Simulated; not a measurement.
Cs2PdCl6, a known structure type with other elements, at an estimated volume

```yaml
crystal:
  lattice:
    - [0.00000, 4.85264, 4.85264]
    - [4.85264, 0.00000, 4.85264]
    - [4.85264, 4.85264, 0.00000]
  atoms:
    - { symbol: Pd, position: [0.00000, 0.00000, 0.00000] }
    - { symbol: Cs, position: [0.25000, 0.25000, 0.25000] }
    - { symbol: Cs, position: [0.75000, 0.75000, 0.75000] }
    - { symbol: Cl, position: [0.75000, 0.25000, 0.25000] }
    - { symbol: Cl, position: [0.25000, 0.75000, 0.25000] }
    - { symbol: Cl, position: [0.25000, 0.75000, 0.75000] }
    - { symbol: Cl, position: [0.75000, 0.25000, 0.75000] }
    - { symbol: Cl, position: [0.25000, 0.25000, 0.75000] }
    - { symbol: Cl, position: [0.75000, 0.75000, 0.25000] }
```

Single point with r2SCAN, no spin polarisation. Cutoff 500 eV, PAW datasets, 5×5×5 Γ-centred k mesh, fermi-dirac filling (width 0.0287 eV).

Q: Is there a gap, and of what kind?

A: The gap is 0.77 eV, indirect (the least direct gap found is 0.80 eV).

Q: Which element gives electrons and which takes them?

A: Bader charges in e: Cs +0.85, Pd +1.00, Cl -0.45. In the mean Pd gives up most and Cl takes most.

Q: What does the stress say?

A: The pressure is 1.1 GPa (compression positive), so with the atoms held at these fractions the cell would first expand; the forces are large, so a full relaxation may end otherwise.

Q: Is it stable against the elements?

A: -1.37 eV an atom against the elements' usual phases (free molecules for gases, crystals otherwise, with no correction for O₂ or N₂), so it is bound against them; other compounds may still compete. Relaxing would lower it.

Q: What is the character of the valence top and the conduction bottom?

A: Within 0.7 eV of the edges, the states project mainly on Cl p (89 %) below the gap and on Cl p (63 %) and Pd d (34 %) above it.

Origin: a known structure type with other elements, at an estimated volume, so it need not be a known compound.

The run behind this (9 atoms in its input) needed 59 s (wall time) on one thread (processor not recorded). The program was a development build.
